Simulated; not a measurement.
The system is TiTe.

```
Ti Te
1.0
     0.00000    3.05007    3.05007
     3.05007    0.00000    3.05007
     3.05007    3.05007    0.00000
Ti Te
1 1
Direct
  0.50000 0.50000 0.50000
  0.00000 0.00000 0.00000
```

The cell comes from a database or a generator and needn't be the stable form of this composition.

- Program: an electronic-structure code
- Task: relaxation of cell and atoms
- Functional: LDA
- Potentials or basis: built-in PAW
- Cutoff: 420 eV (not typed: the program's choice for these potentials)
- k mesh: 6 × 6 × 6
- Occupations: fermi-dirac, width 0.05 eV
- Spin: no spin polarisation

At the start: volume 28.37 Å³/atom.

Problem. How do energy, volume and symmetry change on relaxing?

Solution. It ends after 6 steps and the volume is 20.98 Å³/atom (-26.1 %); space group Fm-3m (No. 225, to 0.05 Å).

Step by step:
```
step  energy change (eV)  largest force (eV/Å)  volume (Å³)
   1              0.0000                0.0000        56.75
   2             -0.6365                0.0000        48.85
   3             -0.8933                0.0000        41.72
   4             -0.8936                0.0000        42.03
   5             -0.8937                0.0000        41.96
   6             -0.8919                0.0000        41.96
```

Final structure:
```xyz
2
Lattice="0.0000 2.7580 2.7580 2.7580 0.0000 2.7580 2.7580 2.7580 0.0000" Properties=species:S:1:pos:R:3 pbc="T T T"
Ti    2.7580    2.7580    2.7580
Te    0.0000    0.0000    0.0000
```

Caveat: the volume moved by over 15 %; the plane-wave basis is chosen anew once the cell has moved, so the energies of steps on either side of that aren't comparable; the PAW data sets come from PBE, with cores solved anew for the run's functional, which leaves a small shift of forces and pressure.

Run time: the LDA cell relaxation behind this (2 atoms in its input) took 4 s of wall time on 2 threads of Arm Neoverse V2, with a peak memory of 0.31 GiB. The command was `dft run input.yaml --threads 2 --pin off --max-ram 5632MiB --backend cpu --events-out ev --progress --plain --runs-dir out`. The host was shared, and the program was a development build.
